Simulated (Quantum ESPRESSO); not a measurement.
Runs of Quantum ESPRESSO 7.5 on TiCl2. It takes space group C2/m (No. 12, monoclinic). Conventional cell: a = 6.724 Å, b = 4.122 Å, c = 4.741 Å, α = 90.00°, β = 90.04°, γ = 90.00°. Ti (site symmetry 2/m) is surrounded by 6 Cl at 2.51 to 2.78 Å. Cl (site symmetry m) has 3 Ti at 2.51 to 2.78 Å as nearest neighbours. The cell comes from a database or a generator and needn't be the stable form of this composition.

```tsv
level	form of the LDA correlation	gap on the mesh (eV)	pressure (GPa)	moment (μB)	largest force (eV/Å)
RPBE+U	-	3.63	(a)	2.00	1.36
PBE+U	-	3.41	3.4	2.00	1.36
revPBE+U	-	(c)	5.4	2.00	1.35
PW91+U	-	3.41	3.3	2.00	1.35
PBEsol+U	-	3.13	(d)	2.00	1.35
LDA+U	PZ81	2.86	-2.1	2.00	(b)
```

Alike in all rows: task single point; potentials or basis SPMS 1.0 PBE; spin collinear, ferromagnetic start; Ti d U = 5 eV; cell as given; k mesh 5 × 5 × 4; cutoff (eV) 952; smearing gaussian 0.05 eV.

Question: Fill in the values left out.

Answer: (a) 6.0; (b) 1.38; (c) 3.58; (d) 0.4.

Caveats: an odd mesh through Γ misses points on the zone boundary, where band edges often lie; the potentials were made for another functional, which shifts forces and pressure (some runs); forces of over 1 eV/Å show positions far from the minimum, so gaps and moduli don't describe the material at rest (some runs).

Wall times with 3 atoms in the input: PBE+U single point, 85 s; PW91+U single point, 86 s; RPBE+U single point, 90 s; PBEsol+U single point, 99 s; LDA+U single point, 1.9 min. They ran on 2 MPI ranks of Arm Neoverse V1. The times give a sense of scale, and aren't a controlled comparison. The hosts were shared with other jobs, which can slow a run.
